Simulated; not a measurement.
The calculation used DFT PBE, scalar-relativistic, plane waves, PAW. All cells share a 420 eV cutoff and Γ-centred k meshes spaced about 0.3 Å⁻¹ or finer (0.25 for metals, 2π included). No spin polarisation in the final relaxations.

These are static total energies at zero pressure. All come from trial cells, and lower structures may exist.

Question: Order these relaxed structures of Mg2BeS3 by energy, lowest first, with the energy over the lowest of them.
A.

```
Mg Be S
1.0
     5.79846   -3.34551    0.00000
     5.79846    3.34551    0.00000
     0.00000    0.00000    6.13370
Mg Be S
4 2 6
Cartesian
  7.6710 1.1550 3.0568
  3.9259 -1.1550 6.1236
  3.9259 1.1550 3.0568
  7.6710 -1.1550 6.1236
  5.7985 2.3019 6.1059
  5.7985 -2.3019 3.0390
  4.0596 1.2308 0.5939
  7.5373 1.2308 0.5939
  5.7985 -2.4696 0.8966
  7.5373 -1.2308 3.6607
  4.0596 -1.2308 3.6607
  5.7985 2.4696 3.9635
```

B.

```
Mg Be S
1.0
     3.66472    0.00000    0.00000
    -1.83236    3.17374    0.00000
     0.00000    0.00000   17.96065
Mg Be S
4 2 6
Direct
  0.33333 0.66667 0.58913
  0.00000 0.00000 0.26031
  0.66667 0.33333 0.08913
  0.00000 0.00000 0.76031
  0.66667 0.33333 0.43857
  0.33333 0.66667 0.93857
  0.66667 0.33333 0.32816
  0.00000 0.00000 0.48584
  0.33333 0.66667 0.16200
  0.33333 0.66667 0.82816
  0.00000 0.00000 0.98584
  0.66667 0.33333 0.66200
```

C.

```
Mg Be S
1.0
     3.30337   -5.80728    0.00000
     3.30337    5.80728    0.00000
    -2.02168    0.00000    6.21046
Mg Be S
4 2 6
Direct
  0.41407 0.58346 0.50022
  0.58346 0.41407 0.00022
  0.24225 0.75859 0.99939
  0.75859 0.24225 0.49939
  0.91963 0.07431 0.99489
  0.07431 0.91963 0.49489
  0.04017 0.17156 0.34609
  0.57256 0.74333 0.89270
  0.17156 0.04017 0.84609
  0.74333 0.57256 0.39270
  0.34535 0.88471 0.39171
  0.88471 0.34535 0.89171
```

Answer: A (0 meV/atom), C (19 meV/atom), B (100 meV/atom). Forms: A Mg and Be ordered on wurtzite sites, Cmc2_1; C Mg and Be ordered on zinc blende sites, Cc; B P6_3mc. Counting S atoms around Be and Mg (those within 1.25 times the shortest such distance or 1.15 times the sum of covalent radii, 1.27 where that leaves under three; a plus sign parts nearer from farther groups): A has Mg 4, Be 4; C has Mg 4, Be 4; B has Mg 3+3, Be 1+3.

With atoms moved at random, Cmc2_1 and Cc came back. Without a clear test, and held by symmetry: P6_3mc. Some candidate types were left out of the draw beforehand, so a known form may be missing.

Timing: 6 of the runs behind this (PBE cell relaxation; inputs of 12 atoms) took 18 s to 2.6 min of wall time each (median 71 s), on one thread of Intel Xeon Platinum 8259CL (Skylake/Cascade Lake). Launch command: `dft run input.yaml --threads 1 --pin off --max-ram 2560MiB --backend cpu --events-out ev --progress --plain --runs-dir out`. The hosts were shared with other jobs. The program was a development build.
